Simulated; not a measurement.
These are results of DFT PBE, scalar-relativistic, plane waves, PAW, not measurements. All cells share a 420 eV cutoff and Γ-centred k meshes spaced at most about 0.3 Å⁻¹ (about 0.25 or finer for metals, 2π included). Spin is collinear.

Temperature and zero-point effects are left out.

Two forms of YF₅ were relaxed alike.

1. (parallel moments up to 0.5 μB) Space group F-43m (No. 216), cubic, a = 6.332 Å. Y has 16 F at 2.62–2.74 Å; F on a site of symmetry -43m is surrounded by 12 F at 2.63 Å and 4 Y at 2.74 Å; F on a site of symmetry 3m has 6 F at 2.22–2.26 Å, 3 Y at 2.62 Å and 3 F at 2.63 Å.

2. (parallel moments up to 0.5 μB) Space group P6/mmm (No. 191), hexagonal, a = 4.286 Å, c = 4.452 Å. Y has 2 F at 2.23 Å and 12 F at 2.65 Å; F on a site of symmetry 6/mmm is surrounded by 2 Y at 2.23 Å and 12 F at 2.79 Å; F on a site of symmetry 3m is surrounded by 1 F at 1.89 Å, 4 F at 2.47–2.56 Å, 3 Y at 2.65 Å and 3 F at 2.79 Å.

Question: Which form is favoured at zero pressure, and by what margin per atom?

Answer: Cell 2 is lower, by 220 meV/atom. Cell 1 has space group F-43m (No. 216), 10.6 Å³/atom and no gap on its mesh; cell 2 has space group P6/mmm (No. 191), 11.8 Å³/atom and a gap of 0.11 eV. Counting F atoms around Y (those within 1.25 times the shortest such distance or 1.15 times the sum of covalent radii, 1.27 where that leaves under three; a plus sign parts nearer from farther groups), cell 1 has Y 16 and cell 2 has Y 2+12. The lower one is the more open, so pressure narrows the difference. Both come from invented guesses.

Kohn–Sham gaps at this level usually fall short of measured ones. The magnetic state reached may not be the lowest. Cells relaxed within their symmetry can be saddle points. Some candidate types were left out of the draw beforehand, so a known form may be missing.
